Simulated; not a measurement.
## Converging the field response of a BaZrO3 (001), ZrO2 faces film: cost of one run

Plane-wave DFT, PBE, JTH PAW. The cell holds 13 atoms.

File input.yaml:

```yaml
crystal:
  lattice:
    - [4.19, 0.0, 0.0]
    - [0.0, 4.19, 0.0]
    - [0.0, 0.0, 26.38]
  atoms:
    - { symbol: Zr, position: [0.5, 0.5, 0.3411675512] }
    - { symbol: O, position: [0.0, 0.5, 0.3411675512] }
    - { symbol: O, position: [0.5, 0.0, 0.3411675512] }
[... 4 atom lines left out ...]
    - { symbol: O, position: [0.5, 0.0, 0.5] }
    - { symbol: Ba, position: [0.0, 0.0, 0.5794162244] }
    - { symbol: O, position: [0.5, 0.5, 0.5794162244] }
    - { symbol: Zr, position: [0.5, 0.5, 0.6588324488] }
    - { symbol: O, position: [0.0, 0.5, 0.6588324488] }
    - { symbol: O, position: [0.5, 0.0, 0.6588324488] }
kpoints:
  mp_grid: { grid: [6, 6, 1] }
hamiltonian:
  xc: pbe
  pseudopotentials: { kind: paw, source: jth }
scf:
  occupations: { method: fixed }
  convergence: { dr2_threshold: 1.0e-10 }
efield:
  axis: 3
  dipole_correction: true
  ramp_position: 0.97
  ramp_width: 0.06
  amplitude: 0.1
output:
  write_potential: true
  write_density: true
  volumetric_format: npy
```

Launch:

```bash
$ dft run input.yaml --threads 4 --pin off --max-ram 6144MiB --backend cpu --events-out ev --progress --plain --runs-dir out
```

For reference, a run of the same kind (13 atoms, 10 k-points, 65 bands and 4,173 plane waves; 15 SCF cycles) took 6.9 s and 0.69 GiB on the same hardware.

**Question.** How long does this run take on 4 threads of Intel Xeon Platinum 8488C (Sapphire Rapids), shared host, and how much memory does it need?

At two electrons a band, the 104 electrons need 52 bands, and 13 more are carried. The run has 10 k-points, 65 bands and 53,871 plane waves. Taking the work of a cycle as k-points × spins × bands × plane waves, that is 13 times the reference, or 89 s at the reference's 15 cycles. The run needed as many. One copy of the wavefunctions takes 0.52 GiB at 16 bytes a coefficient, against 0.04 GiB in the reference; grids, projectors and work arrays come on top. Measured: about 62 s, with a peak of 4.6 GiB. The run was quicker than this simple count says.

[Logs are printed without paths, hosts, clocks, repeated set-up lines and the standing remarks that a program may print on its own settings, such as how far it seeks lower states.]

[Hosts, paths, dates, database ids (printed as entryN), source tags and the programs' standing remarks are cut or masked in the printed files.]

[Maps of the electrostatic potential energy from the program leave out the sawtooth potential of an applied field or a dipole correction, so their vacuum need not be flat; planar profiles and work functions include it.]
